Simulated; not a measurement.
# Settings compared: Ba$_{3}$Cd$_{2}$As$_{4}$

input.yaml:

```yaml
crystal:
  lattice:
    - [0.0, 4.633054, 0.0]
    - [8.713505, -2.316527, 0.0]
    - [2.925957, 0.0, -6.844263]
  atoms:
    - { symbol: Ba, position: [0.1437, 0.2874, 0.41856] }
    - { symbol: Ba, position: [0.8563, 0.7126, 0.58144] }
    - { symbol: Ba, position: [0.0, 0.0, 0.0] }
    - { symbol: Cd, position: [0.32838, 0.65676, 0.96341] }
    - { symbol: Cd, position: [0.67162, 0.34324, 0.03659] }
    - { symbol: As, position: [0.20638, 0.41276, 0.83267] }
    - { symbol: As, position: [0.79362, 0.58724, 0.16733] }
    - { symbol: As, position: [0.48895, 0.9779, 0.67972] }
    - { symbol: As, position: [0.51105, 0.0221, 0.32028] }
  symmetry: { tolerance: 0.0003 }
kpoints:
  mp_grid: { grid: [4, 4, 3], shift: [0, 0, 0] }
magnetization:
  spin_polarized: false
scf:
  occupations: { method: fermi_dirac }
hamiltonian:
  pseudopotentials: { kind: paw }
  xc: pbe
basis:
  ecutwfc: 420
output:
  forces: true
  stress: true
  eigenvalues: true
```

The command:

```bash
dft run input.yaml --threads 1 --pin off --max-ram 2560MiB --backend cpu --events-out ev --progress --plain --runs-dir out
```

Origin of the cell: a known structure type with other elements, at an estimated volume, so it need not be a known compound.

The smearing width isn't typed, so it takes its default of 0.1 eV.

Output of this run (shortened):

```
Pseudopotentials: kind: paw
Pseudopotential: Ba, paw, valence charge 10, recommended cutoff 420 eV (normal), Ba.paw
Pseudopotential: Cd, paw, valence charge 20, recommended cutoff 420 eV (normal), Cd.paw
Pseudopotential: As, paw, valence charge 15, recommended cutoff 420 eV (normal), As.paw
Functional definition: PBE
  exchange = pbe_x(kappa = kappa, mu = beta*pi^2/3)
  correlation = pbe_c(beta = beta)
Crystal: 9 atoms, lattice volume = 276.304 Å³
Basis set: ecut = 420 eV, 5403 PW (Γ), exchange–correlation on 64×128×100 points (8 copies of the dense FFT grid, shifted against one another)
Bands: 78, of which v1, the nominal top of the filled ones, is band 65 counted from 1 (64 counted from 0)
Symmetry: 4 space group operations
Space group: C2/m (ITA 12), of the structure as read, at distance tolerance 2.0e-3 Å
[… 7 lines left out …]
Initial density: superposition of atomic densities (neutral atoms: chi_scale 0, normalization atom), corrected by the library's trained network
Functional: x = pbe(κ = 0.804, μ = 0.219515), c = pbe(β = 0.066725)
SCF iter   1: F=—  HF=-53789.653907 eV  Δρ=1.20e-3  dr2=5.43e-3  defer=1
SCF iter   2: F=—  HF=-53789.654973 eV  Δρ=6.35e-4  dr2=3.76e-3  defer=1
SCF iter   3: F=—  HF=-53789.654302 eV  Δρ=3.13e-4  dr2=1.14e-3  defer=1
SCF iter   4: F=—  HF=-53789.654069 eV  Δρ=1.07e-4  dr2=6.49e-5  defer=1
SCF iter   5: F=—  HF=-53789.654113 eV  Δρ=2.76e-5  dr2=4.19e-6  defer=1
SCF iter   6: F=—  HF=-53789.654113 eV  Δρ=9.34e-6  dr2=4.64e-7  defer=1
SCF iter   7: F=—  HF=-53789.654114 eV  Δρ=4.48e-6  dr2=1.48e-7
SCF iter   8: F=-53789.654114 eV  HF=-53789.654114 eV  Δρ=1.58e-6  dr2=1.89e-8
SCF 1 converged in 8 iterations: F = -53789.654114 eV  dr2 = 1.89e-8
SCF converged after 8 iterations
Free energy (F): -53789.654114 eV
Harris-Foulkes:  -53789.654114 eV  (|F-HF|=3.80e-9)
Internal energy: -53789.605970 eV  (E = F + TS)
E sigma→0 (E₀):  -53789.630042 eV
Entropy (-TS):   -0.048144 eV (-5.349 meV/atom)
Fermi energy:    9.271346 eV
--- Per-component energies (eV) ---
  E_band       = -2075.126072
  E_kinetic    = 1929.394230
  E_local      = -18992.375499  (includes V_loc(G=0)·N_el)
  E_nonlocal   = -2446.852829
  E_hartree    = 9431.576252
  E_xc         = -1177.933965
  E_vxc        = -1171.827728  (∫ρ·V_xc dr)
  E_paw        = -31182.922804  (= ΣΔE_a)
  E_vpaw       = -256.616225  (= ΣTr[D̂ρ^β])
  E_aug_tail   = 0.000054  (compensation charges beyond the density's cutoff)
  E_ewald      = -11350.491410
  E_smearing   = -0.048144  (= −TS)
  Σ components = -53789.654114   (vs F -53789.654114, Δ=0.00e0)
--- Forces (eV/Å), atoms counted from 1 ---
  atom   1  Ba    -0.080736     0.000000    -0.117523
  atom   2  Ba     0.080736     0.000000     0.117523
  atom   3  Ba     0.000000     0.000000     0.000000
  atom   4  Cd     0.491022     0.000000     0.016149
  atom   5  Cd    -0.491022     0.000000    -0.016149
  atom   6  As    -0.621661     0.000000     0.791825
  atom   7  As     0.621661     0.000000    -0.791825
  atom   8  As     0.266689     0.000000     0.353651
  atom   9  As    -0.266689     0.000000    -0.353651
  max |Σ_I F_I| component: 0.00e0 eV/Å
--- Stress (GPa, compression-positive) ---
        0.660743       0.000000       0.011695
        0.000000       0.953840       0.000000
        0.011695       0.000000       0.608232
  P = ⅓ Tr σ = 0.7409 GPa (7.409 kbar)
```

The same input was run again with these changes:

1. `hamiltonian.dispersion` default → d3bjatm
2. `basis.ecutwfc` 420 → "250 eV"; `scf.eigensolver.kind` default → davidson; `basis.precision` default → f64
3. `scf.eigensolver.kind` default → davidson
4. `kpoints.mp_grid.grid` [4, 4, 3] → [3, 3, 2]

```json
{"run": "base", "end": "converged", "SCF iterations": "8", "P (GPa)": "0.74", "max force component (eV/Å)": "0.792", "moment (μB)": "–", "ΔE(σ→0) (meV/atom)": "0"}
{"run": "1", "end": "converged", "SCF iterations": "8", "P (GPa)": "-0.84", "max force component (eV/Å)": "0.777", "moment (μB)": "–", "ΔE(σ→0) (meV/atom)": "–"}
{"run": "2", "end": "converged", "SCF iterations": "9", "P (GPa)": "0.75", "max force component (eV/Å)": "0.811", "moment (μB)": "–", "ΔE(σ→0) (meV/atom)": "685.09"}
{"run": "3", "end": "converged", "SCF iterations": "8", "P (GPa)": "0.74", "max force component (eV/Å)": "0.792", "moment (μB)": "–", "ΔE(σ→0) (meV/atom)": "0.00"}
{"run": "4", "end": "converged", "SCF iterations": "8", "P (GPa)": "0.70", "max force component (eV/Å)": "0.793", "moment (μB)": "–", "ΔE(σ→0) (meV/atom)": "1.72"}
```

Energies are compared only where functional, datasets, charge and starting cell are the same.

Not properties of the system: run 2 (too coarse or loose: `basis.ecutwfc` = "250 eV").

Caveats of the base run: the k mesh is coarse if the cell is a metal.

Run 2: the cutoff lies below the datasets' advice.

The base run took 20 s on 1 thread of Intel(R) Xeon(R) 6975P-C (Granite Rapids), on a shared host, peak memory 0.81 GiB, from the program's own first density.
